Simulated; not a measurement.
Method: DFT PBE, scalar-relativistic, plane waves, PAW. Settings: cutoff 420 eV, Γ-centred meshes spaced at most about 0.3 Å⁻¹, and about 0.25 Å⁻¹ or finer for metals (2π included), Gaussian smearing. No spin polarisation in the final relaxations.

All energies are static (0 K, no zero-point motion).

Two forms of TaSi2 were relaxed alike.

A.

```
Ta Si
1.0
     2.99081    0.00000    0.00000
    -1.49540    2.59012    0.00000
     0.00000    0.00000    6.35240
Ta Si
1 2
Cartesian
  1.4954 0.8634 3.1762
  0.0000 1.7267 1.1666
  0.0000 1.7267 5.1858
```

B.

```
Ta Si
1.0
     4.40792    0.00000    0.00000
    -2.20396    3.81737    0.00000
     0.00000    0.00000    2.64879
Ta Si
1 2
Direct
  0.00000 0.00000 0.00000
  0.33333 0.66667 0.50000
  0.66667 0.33333 0.50000
```

Problem. Which form is favoured at zero pressure, and by what margin per atom?

Solution. A is lower, by 41 meV/atom. A has space group P-6m2 (No. 187), 16.4 Å³/atom and no gap on its mesh; B has space group P6/mmm (No. 191), 14.9 Å³/atom and no gap. Counting Si atoms around Ta (those within 1.25 times the shortest such distance or 1.15 times the sum of covalent radii, 1.27 where that leaves under three), A has Ta 6 and B has Ta 12. A holds Si–Si pairs (shortest 2.33 Å); B holds Si–Si bonds in all directions (shortest 2.54 Å). The lower one is the more open, so pressure narrows the difference. In A, Ta is surrounded by 6 Si at 2.65 Å and 6 Ta at 2.99 Å; Si has 1 Si at 2.33 Å, 3 Ta at 2.65 Å and 6 Si at 2.99 Å. In B, Ta has 2 Ta at 2.65 Å and 12 Si at 2.87 Å; Si is surrounded by 5 Si at 2.54–2.65 Å and 6 Ta at 2.87 Å. Both come from invented guesses. A third cell relaxed alike, in R-3m, lies 139 meV/atom below the lower of the two. The part of the Crystallography Open Database at hand lists TaSi2 in space groups No. 180, 181; no cell shown has one of them.

These runs have no spin–orbit coupling, which can matter for Ta. A magnetic state wasn't ruled out in cells without spin, among them P-6m2, P6/mmm. Cells relaxed within their symmetry can be saddle points; a later kick test found a lower structure for TaSi2 P-6m2.

The 41 meV/atom preference for A probably reflects how each lattice accommodates silicon. In A, the Si–Si pairs at 2.33 Å are close to ordinary covalent single bonds, and they link layers in which Ta sits in a trigonal prism of Si at 2.65 Å. B is the AlB2 arrangement. Its honeycomb is stretched to 2.54 Å, too long for a full single bond, while Ta atoms along the axis are squeezed to 2.65 Å, closer than in elemental tantalum. The higher Ta–Si coordination in B evidently doesn't make up for this, though its denser packing should help it under compression.

The ordering says little about real TaSi2, which adopts the hexagonal CrSi2-type structure. With the R-3m cell 139 meV/atom below A, the comparison ranks two unfavourable packings, and a pressure-driven change from A to B needn't appear in the equilibrium phase diagram.

Time and hardware: 3 of the runs behind this (PBE cell relaxation; inputs of 3 atoms) needed 38 s to 2.3 min of wall time each, on one thread of Arm Neoverse V2. Launch command: `dft run input.yaml --threads 1 --pin off --max-ram 2560MiB --backend cpu --events-out ev --progress --plain --runs-dir out`. The hosts were shared, and the program was a development build.
